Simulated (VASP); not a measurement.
Write the native input for VASP 6.6.1 that does the following.

```
Task                   : single point
Functional             : r2SCAN
Potentials or basis    : VASP PAW PBE potentials, release 64 (Zr_sv, B)
Cutoff                 : 520 eV
k mesh                 : 12 × 12 × 12
Occupations            : fermi-dirac, width 0.1 eV
Spin                   : no spin polarisation
Dipole correction      : no
Further INCAR settings : ALGO = Normal; EDIFF = 1e-06; NBANDS = 14
```

ZrB:

```xyz
2
Lattice="0.0000 2.3393 2.3393 2.3393 0.0000 2.3393 2.3393 2.3393 0.0000" Properties=species:S:1:pos:R:3 pbc="T T T"
Zr    0.0000    0.0000    0.0000
B     2.3393    2.3393    2.3393
```

The cell was built by a generator and needn't be a form met in nature.

These files were run (other wordings do the same):

POSCAR

```
ZrB
1.0
    0.0000000000      2.3392930000      2.3392930000
    2.3392930000      0.0000000000      2.3392930000
    2.3392930000      2.3392930000      0.0000000000
Zr B
1 1
Direct
    0.0000000000      0.0000000000      0.0000000000
    0.5000000000      0.5000000000      0.5000000000
```

INCAR.step1

```
SYSTEM = ZrB
PREC     = Accurate       ! precision mode
ENCUT    = 520            ! plane-wave cutoff, eV
ISMEAR   = -1             ! smearing method
SIGMA    = 0.1            ! smearing width, eV
LREAL    = .FALSE.        ! projectors in reciprocal space
LASPH    = .TRUE.         ! aspherical terms in the spheres
NELM     = 100            ! most SCF steps
NBANDS   = 14             ! bands
GGA      = PE             ! functional
ALGO     = Normal         ! electronic algorithm
EDIFF    = 1E-4           ! SCF threshold, eV
LWAVE    = .TRUE.         ! write WAVECAR
LCHARG   = .FALSE.        ! write CHGCAR
```

INCAR.step2

```
SYSTEM = ZrB
PREC     = Accurate       ! precision mode
ENCUT    = 520            ! plane-wave cutoff, eV
EDIFF    = 1E-6           ! SCF threshold, eV
ISMEAR   = -1             ! smearing method
SIGMA    = 0.1            ! smearing width, eV
LREAL    = .FALSE.        ! projectors in reciprocal space
LASPH    = .TRUE.         ! aspherical terms in the spheres
NELM     = 100            ! most SCF steps
ALGO     = Normal         ! electronic algorithm
ISIF     = 2              ! what is computed and relaxed
LWAVE    = .FALSE.        ! write WAVECAR
LCHARG   = .TRUE.         ! write CHGCAR
METAGGA  = R2SCAN         ! meta-GGA
LMIXTAU  = .TRUE.       
LELF     = .TRUE.         ! ELF
LVHAR    = .TRUE.       
NBANDS   = 14             ! bands
ISTART   = 1
```

KPOINTS

```
regular mesh
0
G
  12 12 12
  0 0 0
```

Potentials or basis: VASP PAW PBE potentials, release 64 (Zr_sv, B).

Run with:

```sh
$ cat potpaw_PBE.64/Zr_sv/POTCAR potpaw_PBE.64/B/POTCAR > POTCAR
$ cp INCAR.step1 INCAR
$ mpirun -np 1 vasp_std > vasp.out
$ cp INCAR.step2 INCAR
$ mpirun -np 1 vasp_std > vasp.out
```

It gave:

```
Pressure               : 31.6 GPa
Band gap on the k mesh : none (metal or under the smearing width)
```

Caveat: the pressure on the cell as given is tens of GPa; the PAW data sets were made with another functional, which shifts forces and pressure a little.

It took 72 s on 1 thread of AMD EPYC 9R45 96-Core Processor (Zen 5), on a shared host, peak memory 0.15 GiB.
